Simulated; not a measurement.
This guess for Pd₂PtSe₆ is about to be relaxed.

```yaml
crystal:
  lattice:
    - [3.93593, 0.00000, 0.00000]
    - [-1.96796, 3.40861, 0.00000]
    - [0.00000, 0.00000, 16.05022]
  atoms:
    - { symbol: Pd, position: [0.00000, 0.00000, 0.33333] }
    - { symbol: Pd, position: [0.00000, 0.00000, 0.66667] }
    - { symbol: Pt, position: [0.00000, 0.00000, 0.00000] }
    - { symbol: Se, position: [0.33333, 0.66667, 0.08333] }
    - { symbol: Se, position: [0.33333, 0.66667, 0.41667] }
    - { symbol: Se, position: [0.33333, 0.66667, 0.75000] }
    - { symbol: Se, position: [0.66667, 0.33333, 0.25000] }
    - { symbol: Se, position: [0.66667, 0.33333, 0.58333] }
    - { symbol: Se, position: [0.66667, 0.33333, 0.91667] }
```

Level of theory: DFT PBE, scalar-relativistic, plane waves, PAW. Cutoff 420 eV, Gaussian smearing, Γ-centred meshes. Cell and atoms relax first on a coarse mesh and then on a finer one. In between, the cell is made exact in the group found at 0.06 Å. In metals the finer mesh still leaves noise of several meV/atom or more. The steps can't lower the symmetry of their start. No spin polarisation in the relaxation; trial moments died out in a coarse test.

A guess keeps its type if space group and coordination stay and the shape of the cell changes little (axis ratios within about 15 %, angles within 6°); the volume may change.

Question: Will the relaxed cell still be of the starting type?

Answer: It keeps its type. The symmetry stays P-3m1 (No. 164). The volume per atom shrinks by 12.0 %, from 23.9 to 21.1 Å³. The shortest distance goes from 2.64 Å (Pd–Se and Pt–Se) to 2.54 Å (Pd–Se). The ratio c/a of the conventional cell changes by a factor of 0.98. Counting neighbours within 15 % of an atom's shortest distance, the start has Pd 6, Pt 6, Se 3 and the end Pd 6, Pt 6, Se 3.

The last run used a 12×12×4 mesh (in the run's order of axes) for its 9-atom cell and Gaussian smearing of 0.10 eV. No dispersion correction is applied, so the spacing and binding between layers, chains or molecules are poorly described. Spin–orbit coupling, which can matter for Pt, is left out. Symmetry constrained the relaxation, so the result can be a saddle point.

Wall times with 9 atoms in the input, where recorded: PBE single point (3 runs), 7.1 to 32 s each; PBE cell relaxation (2 runs), 55 s to 9.2 min each. They ran on one thread of Intel Xeon at 2.7 GHz. Launch command: `dft run input.yaml --threads 1 --pin off --max-ram 2560MiB --backend cpu --events-out ev --progress --plain --runs-dir out`. Each time covers all that its run computed. The hosts were shared, so the times are rough. The program was a development build.
